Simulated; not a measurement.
**MgO: the band gap up the ladder of functionals**

One table from this session's results is given with a row withheld; the runs are named, their logs left out.

Code: an electronic-structure code. PAW datasets, plane waves. The cell comes from a prototype generator: it can be a known phase or a hypothetical one. Spin polarisation is off.

### The system as given

The cell was relaxed beforehand with r2SCAN.

In-plane lattice: a = 3.273 Å, b = 3.273 Å, γ = 120.0°; thickness between the outer nuclei 0.00 Å. Mg has 3 O at 1.89 Å; O has 3 Mg at 1.89 Å.

The structure in full:

```
CELL_PARAMETERS angstrom
3.27292 0.00000 0.00000
-1.63646 2.83443 0.00000
0.00000 0.00000 24.60000
ATOMIC_POSITIONS crystal
Mg 0.33333 0.66667 0.33333
O 0.66667 0.33333 0.33333
```
Periodic in the plane only; c spans the vacuum.

The first run:

The input, input.yaml:

```yaml
crystal:
  lattice:
    - [3.2729196464, 0.0, 0.0]
    - [-1.6364598232, 2.8344315584, 0.0]
    - [0.0, 0.0, 24.6]
  atoms:
    - { symbol: Mg, position: [0.3333333333, 0.6666666667, 0.3333333333] }
    - { symbol: O, position: [0.6666666667, 0.3333333333, 0.3333333333] }
  periodic: [true, true, false]
kpoints:
  mp_grid: { grid: [12, 12, 1] }
  band_path:
    path:
      - [0, 0, 0]
      - [0.5, 0, 0]
      - [0.3333333333333, 0.3333333333333, 0]
      - [0, 0, 0]
    npoints: 10
hamiltonian:
  xc: pbe
scf:
  occupations: { method: fermi_dirac, width: 0.02 }
  n_extra_bands: 4
output:
  forces: true
  stress: true
  eigenvalues: true
```

Run with:

```
> dft run input.yaml --threads 2 --pin off --max-ram 20275MiB --backend cpu --events-out ev --progress --plain --runs-dir out
```

Among the steps run: PBE bands along the symmetry lines; Single point with r2SCAN; HSE06 at the same geometry; Single point with PBE0; LDA; r2SCAN0 at the same geometry; Hartree-Fock at the same geometry.

One table of the session follows, with a row left open; its other results are not shown here.

| level | gap (eV) |
| --- | --- |
| PBE | 3.44 |
| r2SCAN | ? |
| HSE06 | 4.83 |
| PBE0 | 5.57 |
| LDA | 3.45 |
| r2SCAN0 | 5.96 |
| Hartree-Fock | 10.71 |

**Question.** Estimate the row for r2SCAN.

The run gave: gap (eV): 4.06. In the column «gap (eV)» it lies between LDA (3.45) and HSE06 (4.83).

Meshes: PBE 12×12×1, r2SCAN 12×12×1, HSE06 6×6×1, PBE0 6×6×1, LDA 12×12×1, r2SCAN0 6×6×1, Hartree-Fock 6×6×1

PBE gives the least gap, 3.44 eV, and Hartree-Fock the largest, 10.71 eV. Against HSE06, PBE is short by 1.39 eV, at 71 % of it, and r2SCAN 84 %. PBE0 lies 0.74 eV above HSE06, which differs from it by screening the long-range exchange.

Caveats from the session: Warnings in the runs' records: stress exchange threshold loose, stress scf threshold loose, xc potential rough in thin density.

Timing: 7 timed runs behind this (inputs of 2 atoms) needed 2.2 to 59 s of wall time each (median 35 s), on 2 threads of AMD EPYC 7R13 (Zen 3), plus one NVIDIA H100 GPU for 4 of the runs. Of these: LDA single point, 2.2 s on 2 threads; PBE band structure, 2.8 s on 2 threads; r2SCAN single point, 5.1 s on 2 threads; r2SCAN0 single point, 35 s on one NVIDIA H100 GPU, with 2 threads; PBE0 single point, 58 s on one NVIDIA H100 GPU, with 2 threads; HSE06 single point, 59 s on one NVIDIA H100 GPU, with 2 threads. The times give a sense of scale, and aren't a controlled comparison. The hosts were shared with other jobs. The program was a development build.
